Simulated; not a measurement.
The calculation used an electronic-structure code, DFT PBE, scalar-relativistic, plane waves, PAW. All cells share a 420 eV cutoff and Γ-centred k meshes spaced about 0.3 Å⁻¹ or finer (0.25 for metals, 2π included). No spin polarisation.

All energies are static (0 K, no zero-point motion).

Two relaxed structures of CsLi2GaN2:

A.

```xyz
6
Lattice="-2.2672 2.2672 5.0084 2.2672 -2.2672 5.0084 2.2672 2.2672 -5.0084" Properties=species:S:1:pos:R:3 pbc="T T T"
Cs    0.0000    0.0000    5.0084
Li    2.2672    0.0000    2.5042
Li    0.0000    2.2672    2.5042
Ga    0.0000    0.0000    0.0000
N     0.0000    0.0000    8.2439
N     0.0000    0.0000    1.7728
```

B.

```xyz
6
Lattice="3.4867 0.0000 0.0000 -1.7433 3.0195 0.0000 0.0000 0.0000 9.2872" Properties=species:S:1:pos:R:3 pbc="T T T"
Cs    0.0000    0.0000    1.1602
Li    1.7433    1.0065    3.4120
Li    1.7433    1.0065    6.7258
Ga    0.0000    2.0130    5.0616
N     0.0000    0.0000    5.9795
N     0.0000    2.0130    3.1785
```

Question: Which form is favoured at zero pressure, and by what margin per atom?

Answer: A is lower, by 15 meV/atom. A has space group I4/mmm (No. 139), 17.2 Å³/atom and a gap of 1.48 eV on its mesh; B has space group P3m1 (No. 156), 16.3 Å³/atom and no gap. Counting N atoms around Cs, Ga and Li (those within 1.25 times the shortest such distance or 1.15 times the sum of covalent radii; a plus sign parts nearer from farther groups; the shortest distance is added where it is long for a bond), A has Cs 2+8, Li 4 from 2.4 Å, Ga 2 and B has Cs 3, Li 3, Ga 1+3. The lower one is the more open, so pressure narrows the difference. Both come from trial cells of a structure search, whose lowest cell (P-1, 22.9 Å³/atom) lies 185 meV/atom below the lower of the two.

Kohn–Sham gaps at this level usually fall short of measured ones. The zero gap of P3m1 may come from the functional, which often closes small gaps, or the cell may be a true semimetal. Trial moments fell under 0.15 μB along the way in P3m1; another start might hold them. With atoms moved at random, A (by 185 meV/atom) fell into a lower structure and B came back. Some structure types and database cells were kept out of the candidates from the start, so a known form may be missing.

Wall time of the runs, where recorded: PBE single point (6 atoms), 5.2 s on one thread; PBE cell relaxation (3 runs, 6 to 12 atoms), 12 s to 3.7 min each on one thread; PBE phonon run, 3.5 min on 3 threads. They ran on AMD EPYC 9R45 (Zen 5). Launch command of the longest: `dft run input.yaml --threads 1 --pin off --max-ram 2560MiB --backend cpu --events-out ev --progress --plain --runs-dir out`. The times give a sense of scale, and aren't a controlled comparison. The hosts were shared, so the times are rough. The program was a development build.
